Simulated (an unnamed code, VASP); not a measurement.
# Ga27N26 (V_N) in two plane-wave programs

One calculation is typed for both programs; each brings its own data sets. How far apart do they land? The cell is taken from a series of runs on this material, whose earlier steps may have relaxed, scaled, displaced or heated it; both programs get it as it stands.

Calculated with the unnamed code; plane waves, with VASP 6.6.1 beside it; r2SCAN.

### Step 1. Set-up

The cell holds 53 atoms: 27 Ga and 26 N. Cell: a = 9.542 Å, b = 9.542 Å, c = 9.542 Å, α = 60.0°, β = 60.0°, γ = 60.0°. It derives from GaN (GaN (F-43m)). Nearest the centre at fractional (0.417, 0.417, 0.417): Ga23 at 2.30 Å, Ga17 at 2.31 Å, Ga14 at 2.31 Å, Ga15 at 2.31 Å, N48 at 3.17 Å, N49 at 3.17 Å, N42 at 3.17 Å, N43 at 3.18 Å.

Structure file:

```xyz
53
Lattice="0.0000 6.7473 6.7473 6.7473 0.0000 6.7473 6.7473 6.7473 0.0000" Properties=species:S:1:pos:R:3 pbc="T T T"
Ga   13.4871   13.4864   13.4842
Ga    2.2497    2.2489    0.0048
Ga   11.2540   11.2533   13.4842
Ga    2.2496    0.0070    2.2466
Ga    4.4914    2.2488    2.2465
Ga    6.7446   11.2484    8.9624
Ga   11.2540   13.4864   11.2511
Ga    6.7446    8.9646   11.2463
Ga    9.0286   11.2484   11.2464
Ga    0.0077    2.2488    2.2468
Ga    2.2495    4.4907    2.2466
Ga   11.2492    6.7438    8.9625
Ga    2.2495    2.2488    4.4885
Ga    4.2919    4.2911    4.2891
Ga    6.9550    6.9541    4.2889
Ga   11.2491    8.9645    6.7417
Ga    6.9547    4.2911    6.9519
Ga    9.0286    6.7440    6.7419
Ga   13.4871   11.2533   11.2510
Ga    8.9654    6.7438   11.2463
Ga   11.2493    9.0278   11.2464
Ga    8.9653   11.2484    6.7416
Ga    4.2918    6.9540    6.9521
Ga    6.7448    9.0279    6.7418
Ga   11.2493   11.2484    9.0258
Ga    6.7448    6.7439    9.0257
Ga    8.9971    8.9961    8.9942
N     1.1243    1.1235    1.1213
N     3.3751    3.3744    1.1213
N     5.6233    5.6226    1.1213
N     3.3751    1.1235    3.3722
N     5.6438    3.3766    3.3745
N     7.8692    5.6019    3.3745
N     5.6233    1.1235    5.6204
N     7.8691    3.3767    5.5999
N    10.1225    5.6227    5.6205
N     1.1242    3.3744    3.3722
N     3.3775    5.6430    3.3746
N     5.6028    7.8683    3.3746
N     3.3774    3.3766    5.6409
N     7.8694    7.8686    5.6412
N     5.6027    3.3766    7.8663
N     7.8693    5.6433    7.8664
N    10.1198    7.8737    7.8716
N     1.1242    5.6226    5.6205
N     3.3775    7.8683    5.5999
N     5.6234   10.1217    5.6205
N     3.3774    5.6019    7.8663
N     5.6442    7.8685    7.8664
N     7.8745   10.1190    7.8716
N     5.6234    5.6227   10.1196
N     7.8745    7.8737   10.1169
N    10.1197   10.1188   10.1168
```

### Step 2. The unnamed code: single point, r2SCAN

The unnamed code runs on its PAW soft_1 files.

With cell and atoms fixed, the geometry can't cause a difference; cores, projectors, grids and the points listed under the comparison can.

Contents of input.yaml:

```yaml
crystal:
  checkpoint: "../qp3.relax.run"
  host: checkpoint
basis:
  ecutwfc: 500
  xc_grid: 2
hamiltonian:
  xc: r2scan
  pseudopotentials: { kind: paw, paw: { folder: soft_1 } }
kpoints:
  mp_grid: { grid: [2, 2, 2], shift: [0.5, 0.5, 0.5] }
scf:
  occupations: { method: fixed }
  max_iter: 60
output:
  forces: true
  eigenvalues: true
  charged_corrections: { defect_position: [0.416667, 0.416667, 0.416667] }
checkpoint:
  read: "../qp3.relax.run"
  write: "../qp3.point_neutral.run"
  compress: false
  write_wavefunctions: false
  write_every: 100000
magnetization:
  spin_polarized: true
  initial_magnetization: 1
  spin_locking: { lock_magnetization: hard }
```

Command:

```bash
dft run input.yaml --threads 4 --pin off --max-ram 15073MiB --backend cpu --events-out ev --progress --plain --runs-dir out
```

Numbers of over 12 decimals in the logs are rounded to 6 here.

Output:

```text
Warning: This run holds its total moment fixed (magnetization.spin_locking.lock_magnetization: hard) and mixes its density by anderson or broyden (scf.mixing.algorithm, typed or taken by auto). Slabs with a fixed moment have converged under broyden above another state at the same moment, at the default mixing steps and at smaller ones, and under scf.lower_state_search: standard, light or off a state that such a mixer [...]
checkpoint.read: the saved state was converged at a total charge of 3 e, and this run's is 0 e: a saved density that it takes is scaled to its electron count
crystal.checkpoint: the structure is that of <dir>, a `relax` run, at its step 6: its result, under r2scan at a charge of 3 e; 53 atoms read, 0 with a starting moment; this deck's charge is 0 e; crystal.structure_sha256 for this input is
Engine: dft, x86_64-unknown-linux-gnu
Pseudopotentials: kind: paw
Pseudopotential: Ga, paw, valence charge 13, recommended cutoff 500 eV (meta_gga), soft_1/Ga.paw
Pseudopotential: N, paw, valence charge 5, recommended cutoff 500 eV (meta_gga), soft_1/N.paw
Functional definition: r2SCAN
  parameter k0 = 0.174
  parameter k1 = 0.065
  parameter a1 = 4.9479
  exchange = r2scan_x(k0 = k0, k1 = k1, a1 = a1)
  correlation = r2scan_c
Crystal: 53 atoms, lattice volume = 614.353 Å³
Basis set: ecut = 500 eV, 15593 PW (Γ), exchange–correlation on 144×144×144 points (8 copies of the dense FFT grid, shifted against one another)
Bands: 294, of which v1, the nominal top of the filled ones, is band 241 counted from 1 (240 counted from 0)
Symmetry: 1 space group operations
Space group: P1 (ITA 1), of the structure as read, at distance tolerance 8.5e-5 Å
Magnetic group: BNS 1.1 (UNI 1), of the structure as read, at distance tolerance 8.5e-5 Å
k-points: 4 of 8 (time reversal used)
Non-local potential: Ga, projectors of the file, l = 0: 2, l = 1: 2, l = 2: 3, l = 3: 1
Non-local potential: N, projectors of the file, l = 0: 2, l = 1: 2, l = 2: 1
PAW form: soft (Blöchl's): semilocal exchange-correlation on the pseudo side does not see the compensation charge
PAW frozen core: Ga, regenerated for the run's functional (the file was generated under x = pbe(κ = 0.804, μ = 0.219515), c = pbe(β = 0.066725))
PAW frozen core: N, regenerated for the run's functional (the file was generated under x = pbe(κ = 0.804, μ = 0.219515), c = pbe(β = 0.066725))
PAW one-centre angular grid: Ga, 590 points (default); XC on 160 Gauss nodes
PAW one-centre angular grid: N, 302 points (default); XC on 160 Gauss nodes
Initial density: read from a saved state, or passed on in memory by an earlier SCF of this step, an earlier step, the calling program or the single point that the run made first
Starting moments: Σ|m| = 1 μB on 53 of 53 sites; this step starts from the density that it was given
Initial wavefunctions: those read from a saved state, or passed on in memory by an earlier step or the calling program
Functional: x = r2scan, c = r2scan; τ floored in thin density (d = 2e-4 eV/Å³)
iter 1 solved again at ethr=2.11e-3 eV; its pass at ethr=3.10e-3 eV (dr2=1.02e1 eV) is discarded
SCF iter   1: F=—  HF=-112372.845104 eV  |F-HF|=—  |Δ(HF+E_count)|=         —  Δρ=1.67e-2 (↑1.67e-2 ↓1.58e-2)  dr2=1.02e1  dr2_τ=4.93e-3  dr2_m=1.68e-2  M=1.000 μB ∫|m|=1.016 μB  β_m=0.30  ethr=2.11e-3  ⟨swp⟩=1.0  Hψ=8344  notcnv=0  defer=382
preconditioner: auto → Resta (q_TF=auto, 2.619 Å⁻¹)  ε∞=4.8  [insulator: Δε(μ)=0.477 eV  Ē_g=16.813 eV  n_scr=168 (ndim 8)  ℏωp=32.9 eV  f_vac=0.020  ε∞_Penn≈4.8]
spin=Collinear: Resta preconditioning applied to the charge; magnetization (m = ρ↑ − ρ↓) channel mixes plain (no charge-response kernel on spin).
SCF iter   2: F=—  HF=-112371.029595 eV  |F-HF|=—  |Δ(HF+E_count)|=    1.82e0  Δρ=9.87e-3 (↑9.87e-3 ↓9.30e-3)  dr2=4.57e0  dr2_τ=1.93e-3  dr2_m=7.77e-3  M=1.000 μB ∫|m|=1.031 μB  β_m=1.20  ethr=2.11e-3  ⟨swp⟩=2.0  Hψ=2019  notcnv=0  defer=391  κ⁻¹=1.0e0(r=1)
SCF iter   3: F=—  HF=-112370.051484 eV  |F-HF|=—  |Δ(HF+E_count)|=   9.78e-1  Δρ=3.13e-3 (↑3.13e-3 ↓2.81e-3)  dr2=4.83e-1  dr2_τ=8.42e-4  dr2_m=8.67e-4  M=1.000 μB ∫|m|=1.100 μB  β_m=1.17  ethr=9.49e-4  ⟨swp⟩=3.0  Hψ=4457  notcnv=0  defer=399  κ⁻¹=9.1e-3(r=2)
SCF iter   4: F=—  HF=-112369.986154 eV  |F-HF|=—  |Δ(HF+E_count)|=   6.53e-2  Δρ=2.44e-3 (↑2.33e-3 ↓2.44e-3)  dr2=1.31e-1  dr2_τ=7.32e-4  dr2_m=2.59e-4  M=1.000 μB ∫|m|=1.086 μB  β_m=1.20  ethr=1.00e-4  ⟨swp⟩=3.0  Hψ=4635  notcnv=0  defer=411  κ⁻¹=8.0e-3(r=3)
[...]
k-point 1 ↑: bands = [... 237 lower, 8.7122, 8.8624, 11.4999, 12.7826, 13.1291, 13.5360, 13.7593, 13.8004, ... 49 higher]
  k-point 2 ↑: bands = [... 237 lower, 8.7122, 8.8624, 11.4999, 12.7826, 13.1291, 13.5360, 13.7595, 13.8005, ... 49 higher]
  k-point 3 ↓: bands = [... 237 lower, 8.7395, 8.8938, 11.5752, 12.8943, 13.2205, 13.6263, 13.8490, 13.9055, ... 49 higher]
```

Run time: 2.6 min. Hardware: 4 threads of Intel Xeon 6975P-C (Granite Rapids), shared host; peak memory 4.9 GiB.

Reading the cycles: dr2 is the Hartree energy of the density residual (eV), the measure of convergence; HF is the Harris–Foulkes estimate of the energy, which meets the free energy F at convergence.

### Step 3. VASP: single point, r2SCAN

The same cell, functional and mesh now go to VASP, with its own data sets.

Lines of VASP's logs that name or quote its potential files are left out.

Contents of INCAR:

```
SYSTEM = Ga27N26
PREC = Accurate
ENCUT = 580
EDIFF = 1E-06
NELM = 200
ISMEAR = 0
SIGMA = 0.01
LREAL = Auto
ALGO = Normal
METAGGA = R2SCAN
LASPH = .TRUE.
NBANDS = 278
ISPIN = 2
MAGMOM = 0 0 0 0 0 0 0 0 0 0 0 0 0 0 0.01 0 0.01 0 0 0 0 0 0.01 0 0 0 0 0.02 0.02 0.01 0.02 0.01 0.01 0.01 0.01 0.01 0.02 0.01 0.01 0.01 0.01 0.01 0.01 0.02 0.01 0.01 0.01 0.01 0.01 0.02 0.01 0.02 0.02
LORBIT = 11
LWAVE = .FALSE.
LCHARG = .FALSE.
ISIF = 2
ISYM = 0
NUPDOWN = 1
GGA_COMPAT = .FALSE.
LMIXTAU = .TRUE.
```

Contents of POSCAR:

```
Ga27N26
1.0
    0.0000000000      6.7472908298      6.7472908298
    6.7472908298      0.0000000000      6.7472908298
    6.7472908298      6.7472908298      0.0000000000
Ga N
27 26
Direct
    0.9991777909      0.9992830023      0.9996143783
    0.0002967061      0.0004157432      0.3330031127
    0.9991740901      0.9992806676      0.6686484477
    0.0002926896      0.3326705696      0.0007401520
    0.0002859825      0.3326650978      0.3330004934
    0.9979004878      0.3303944585      0.6692029212
    0.9991725013      0.6683217180      0.9996108284
    0.9979031325      0.6688899240      0.3307122536
    0.9978987368      0.6689024400      0.6692070274
    0.3325715391      0.0004140026      0.0007249378
    0.3325603082      0.0004057376      0.3329935571
    0.3302905470      0.9980204681      0.6691968155
    0.3325671276      0.3326620810      0.0007242849
    0.3177714508      0.3179001599      0.3181968145
    0.3177558061      0.3178881462      0.7128929680
    0.3302887229      0.6688883642      0.9983207313
    0.3177834623      0.7125442775      0.3181881116
    0.3303034867      0.6689019267      0.6692078599
    0.6682123731      0.9992785153      0.9996121108
    0.6687647360      0.9980246723      0.3307114205
    0.6687788396      0.9980219697      0.6692088633
    0.6687668798      0.3303911421      0.9983315722
    0.7124661997      0.3178939469      0.3181766871
    0.6687850817      0.3304065428      0.6692194419
    0.6687800943      0.6689124902      0.9983175111
    0.6687726049      0.6689108636      0.3307260803
    0.6664354343      0.6665711261      0.6668610139
    0.0830421351      0.0831497410      0.0834734389
    0.0830382929      0.0831484564      0.4170718313
    0.0830405590      0.0831509816      0.7502718643
    0.0830416656      0.4167392979      0.0834721797
    0.0820614761      0.4180691772      0.4183830937
    0.0820530101      0.4180721657      0.7481979266
    0.0830418187      0.7499501035      0.0834658183
    0.0820672412      0.7478777856      0.4183837939
    0.0830487243      0.7499496589      0.7502754265
    0.4166379587      0.0831497496      0.0834683720
    0.4179498051      0.0821879202      0.4183803911
    0.4179522044      0.0821826372      0.7481946267
    0.4179503711      0.4180729590      0.0824904058
    0.4179778716      0.4180967924      0.7482029994
    0.4179599794      0.7478791570      0.0824791111
    0.4179759093      0.7478867083      0.4184081603
    0.4168734907      0.7497650378      0.7500656816
    0.7498439430      0.0831510026      0.0834643795
    0.7477598295      0.0821901700      0.4183806198
    0.7498426798      0.0831589924      0.7502727458
    0.7477604876      0.4180794132      0.0824806611
    0.7477680209      0.4180969296      0.4184099587
    0.7496417642      0.4169954723      0.7500686627
    0.7498453643      0.7499512500      0.0834755465
    0.7496446815      0.7497636725      0.4172975358
    0.7496359478      0.7497574819      0.7500542544
```

Contents of KPOINTS:

```
Points of the shifted mesh
8
Reciprocal
 0.2500000000  0.2500000000  0.2500000000 1
 0.2500000000  0.2500000000  0.7500000000 1
 0.2500000000  0.7500000000  0.2500000000 1
 0.2500000000  0.7500000000  0.7500000000 1
 0.7500000000  0.2500000000  0.2500000000 1
 0.7500000000  0.2500000000  0.7500000000 1
 0.7500000000  0.7500000000  0.2500000000 1
 0.7500000000  0.7500000000  0.7500000000 1
```

The projector-augmented-wave data sets are Ga_d and N (PBE family, release 64).

Command:

```bash
export OMP_NUM_THREADS=3
mpirun -np 1 vasp_std
```

Output:

```text
[banner, memory and clock lines left out]
running    1 mpi-ranks, on    1 nodes
[...]
Offloading initialized ...    1 GPUs detected
[...]
|                                                                             |
|               ----> ADVICE to this user running VASP <----                  |
|                                                                             |
|     You enforced a specific xc type in the INCAR file but a different       |
|     [... a line on the potential file left out ...]
|     I HOPE YOU KNOW WHAT YOU ARE DOING!                                     |
|                                                                             |

 LDA part: xc-table for (None), standard interpolation
 POSCAR, INCAR and KPOINTS ok, starting setup
[...]
entering main loop
       N       E                     dE             d eps       ncg     rms          rms(c)
DAV:   1     0.960287698634E+04    0.96029E+04   -0.18703E+05  9118   0.355E+03
DAV:   2     0.196038866942E+04   -0.76425E+04   -0.72914E+04  8896   0.104E+03
DAV:   3    -0.312301917714E+03   -0.22727E+04   -0.21408E+04 10472   0.357E+02
DAV:   4    -0.658900907474E+03   -0.34660E+03   -0.33613E+03  9552   0.137E+02
[...]
DAV:  20    -0.574657714979E+03    0.18810E-05   -0.16943E-06  6024   0.166E-02    0.287E-03
DAV:  21    -0.574657718770E+03   -0.37905E-05   -0.27085E-06  6816   0.127E-02    0.106E-03
DAV:  22    -0.574657718901E+03   -0.13098E-06   -0.14447E-06  5768   0.548E-03
   1 F= -.57465772E+03 E0= -.57465772E+03  d E =-.656654E-15  mag=     1.0000
```

OUTCAR, selected parts (step 3):

```text
  FREE ENERGIE OF THE ION-ELECTRON SYSTEM (eV)
  ---------------------------------------------------
  free  energy   TOTEN  =      -574.6577189008 eV

  energy  without entropy=     -574.6577189008  energy(sigma->0) =     -574.65771890

 magnetization (x)
# of ion       s       p       d       tot
------------------------------------------
    1        0.005   0.000   0.000   0.006
    2        0.006   0.002   0.001   0.009
    3        0.005   0.001   0.000   0.007
    4        0.006   0.002   0.001   0.009
    5        0.004   0.001   0.001   0.006
    6        0.005   0.002   0.000   0.007
    7        0.005   0.001   0.000   0.007
    8        0.005   0.002   0.000   0.007
    9        0.005   0.002   0.000   0.007
   10        0.006   0.002   0.001   0.009
   11        0.004   0.001   0.001   0.006
   12        0.005   0.002   0.000   0.007
   13        0.004   0.001   0.001   0.006
[...]
--------------------------------------------------
tot          0.335   0.273   0.021   0.629

[... 1 further part left out ...]
```

The run ends at a pressure of 4.78 GPa, with forces up to 3.1 eV/Å.

### Step 4. Comparison

Known differences besides the potentials themselves: VASP starts from the moments at which the unnamed code ended; VASP keeps PBE cores, the unnamed code makes them for the functional; fixed occupations in the unnamed code, narrow Gaussian smearing in VASP; the cutoff is 500 eV in the unnamed code and 580 eV in VASP (PREC = Accurate, projectors in real space). Total energies have different zeros and are not compared.

Both answers:

```
                             quantity  unnamed  VASP  difference
total moment, fixed by the input (μB)    1.00  1.00        0.00
```

Forces on 7 of the 53 atoms, those with the largest forces and the largest differences (eV/Å; atoms numbered as in POSCAR):

```
atom        unnamed x, y, z           VASP x, y, z
Ga14    1.736, 1.735, 1.735    1.765, 1.765, 1.765
Ga15  -1.765, -1.765, 1.745  -1.796, -1.795, 1.777
Ga17  -1.764, 1.746, -1.766  -1.795, 1.777, -1.794
Ga23  1.745, -1.764, -1.765  1.777, -1.794, -1.794
 N41    0.702, 0.703, 0.024    0.712, 0.713, 0.054
 N43    0.702, 0.023, 0.703    0.712, 0.052, 0.713
 N49    0.025, 0.702, 0.702    0.054, 0.712, 0.713
```

The forces differ by 13 meV/Å r.m.s., which is 2.1 % of the r.m.s. force of 0.609 eV/Å (both taken over all components).

### Step 5. Summary of results

| Quantity | Value |
| --- | --- |
| r.m.s. force difference (single point, r2SCAN) | 2.1 % of the r.m.s. force |

**Reading.** The r.m.s. force difference is 2.1 % of the r.m.s. force (single point, r2SCAN), within the 3 % picked in this series as the mark of a large difference. How closely two codes agree says nothing of how well the functional describes the real material.

[Lines on the potential files, build, host, timing and source positions are cut from VASP's logs without a mark.]

[Logs are printed without paths, hosts, clocks, repeated set-up lines and the standing remarks that a program may print on its own settings, such as how far it seeks lower states.]

[Hosts, paths, dates, database ids (printed as entryN), source tags and the programs' standing remarks are cut or masked in the printed files.]

[VASP runs that did not converge can be left out without a line of their own.]
